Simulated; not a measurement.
Method: PBE, no spin polarisation; PAW, plane waves to 420 eV, 5×5×5 Γ-centred mesh, fermi-dirac occupations (width 0.1 eV), atoms fixed.

Computed maps in the lattice plane spanned by a (left to right, 7.19 Å, 22 points from zero) and c (bottom to top, 7.38 Å, 22 points from zero), 61° apart, at height 0.744 along b. The fields are smooth PAW ones with compensation charges, not the true ones near nuclei.

Valence density. Digits on a logarithmic scale: 0 up to 0.03 e/Å³, each further digit a factor of 1.6, 9 from 1.3 e/Å³ up:
```
3333334455543333333333
3345544333333455543222
2456765432223567664321
2467887642123578887532
2468888864223578888753
3368866886323578758864
3347874787522468846885
4235788887531247888886
4223578887531125788886
3201356776531012467765
3100123454421001234554
1000001222211111112222
0001110000112333321100
0122332100012456543100
0134554320013577876420
1235777642113578888642
2246788864213578778863
3236788886422468746875
4335788888642357877886
4334688888643346788886
4323467888753234577776
4333345777653333445655
```

ELF. Ten even steps from '0' (0.00) to '9' (0.91):
```
1112112577621122111332
0246641012101356531000
1478887300002588885200
1589999851003799998720
0589636986003897348971
0289500498401797002995
2069800089710599200698
5028982289840179931699
6104899999960038999999
6200589999851003799998
4100036887620000147887
1000000243100010001343
0001100000000356410000
0025653000002789974000
0147898620004899998610
0158999972004899789861
0048999996102797004984
2037974698501588100697
4116883269730279710598
6113798579851148997898
5201589999962014789998
3110147999852101257776
```

Q: The cell is VBr4. Which atoms lie within 0.2 Å of this plane, and where (fractions of a and c)?

A: Br at (0.27, 0.70), Br at (0.78, 0.70), Br at (0.79, 0.19). The whole cell:
```
Br V
1.0
     0.00000    7.19285    0.00000
     4.13429   -3.59642    4.66330
     4.44695    3.59642   -4.66330
Br V
8 2
Direct
  0.66734 0.19182 0.85714
  0.33266 0.80818 0.14286
  0.26673 0.74410 0.69806
  0.22069 0.25590 0.30194
  0.73327 0.25590 0.30194
  0.77931 0.74410 0.69806
  0.21320 0.24133 0.81493
  0.78680 0.75867 0.18507
  0.22198 0.00000 0.00000
  0.77802 0.00000 0.00000
```

Origin: a known structure type with other elements, at an estimated volume, so it need not be a known compound. Caveats: no spin polarisation, so a magnetic state may lie lower.

Time and hardware: the run behind this (10 atoms in its input) took 2.3 min on one thread (processor not recorded). The program was a development build.
